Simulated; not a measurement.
CdSiN2, ordered on the wurtzite lattice (Pmc2_1) with 8 atoms a cell, relaxed with r2SCAN. Around Cd lie 4 N at 2.24–2.28 Å; around Si lie 4 N at 1.73–1.79 Å; around N lie 2 Si at 1.79 Å and 2 Cd at 2.24–2.28 Å; around N lie 2 Si at 1.73 Å and 2 Cd at 2.25 Å.

Space group Pmc2_1 (No. 26). a = 3.022 Å, b = 5.950 Å, c = 5.273 Å, α = 90.00°, β = 90.00°, γ = 90.00°
```json
{"atom": "Cd", "site": "2a", "symmetry": "m..", "x": "0.0000", "y": "0.3345", "z": "0.0030"}
{"atom": "Si", "site": "2b", "symmetry": "m..", "x": "0.5000", "y": "0.8538", "z": "0.9993"}
{"atom": "N", "site": "2a", "symmetry": "m..", "x": "0.0000", "y": "0.2940", "z": "0.5728"}
{"atom": "N", "site": "2b", "symmetry": "m..", "x": "0.5000", "y": "0.9011", "z": "0.6749"}
```

3 runs of the program on this cell differ in the functional (and in the settings that go with it). Levels are in eV from each run's valence top; v1 is the last filled band, c1 the first empty one.

Run A, mean stress -0.8 GPa (compression positive):
```
point     v4     v3     v2     v1    c1    c2
    Γ  -1.45  -1.29  -0.22   0.00  2.41  4.95
    X  -2.76  -2.35  -1.96  -1.93  5.16  5.83
    S  -2.15  -1.72  -1.36  -1.03  4.74  5.28
    Y  -2.19  -1.96  -0.43  -0.03  4.35  4.96
    Z  -1.28  -1.28  -0.22  -0.22  4.16  4.16
    U  -2.90  -2.90  -0.36  -0.36  5.29  5.29
```

Run B, mean stress +4.6 GPa (compression positive):
```
point     v4     v3     v2     v1    c1    c2
    Γ  -1.45  -1.27  -0.22   0.00  1.19  3.50
    X  -2.68  -2.35  -1.92  -1.85  3.91  4.50
    S  -2.09  -1.73  -1.35  -1.04  3.56  4.04
    Y  -2.13  -1.89  -0.42  -0.03  3.02  3.56
    Z  -1.30  -1.30  -0.22  -0.22  2.88  2.88
    U  -2.84  -2.84  -0.39  -0.39  4.04  4.04
```

Run C, mean stress 0.0 GPa (compression positive):
```
point     v4     v3     v2     v1    c1    c2
    Γ  -1.47  -1.27  -0.22   0.00  1.54  3.98
    X  -2.69  -2.33  -1.92  -1.88  4.35  5.02
    S  -2.12  -1.72  -1.34  -1.04  3.96  4.51
    Y  -2.16  -1.92  -0.43  -0.03  3.39  4.03
    Z  -1.30  -1.30  -0.22  -0.22  3.28  3.28
    U  -2.85  -2.85  -0.39  -0.39  4.49  4.49
```

Task: Match the runs to PBE, r2SCAN, HSE06.

Result: A is HSE06, B is PBE, C is r2SCAN. In order of the gap: PBE 1.19, r2SCAN 1.54, HSE06 2.41 eV. The stress vanishes for r2SCAN, which relaxed the cell.

All values are calculated for a non-magnetic cell, which may be hypothetical.

The runs are scalar-relativistic, without spin-orbit coupling.

The stress of a hybrid is loosely converged in these runs.

The meshes of the hybrids are coarse, so their gaps aren't converged to the digits shown.

Wall-clock times with 8 atoms in the input: PBE band structure, 15 s on 2 threads; r2SCAN single point, 21 s on 2 threads; PBE relaxation, 65 s on 2 threads; r2SCAN relaxation, 65 s on 2 threads; HSE06 single point, 1.7 min on one NVIDIA H100 GPU, with 2 threads. They ran on 2 threads of AMD EPYC 7R13 (Zen 3), plus one NVIDIA H100 GPU for one of the runs. This isn't a like-for-like benchmark. The hosts were shared, so the times are rough. The program was a development build.
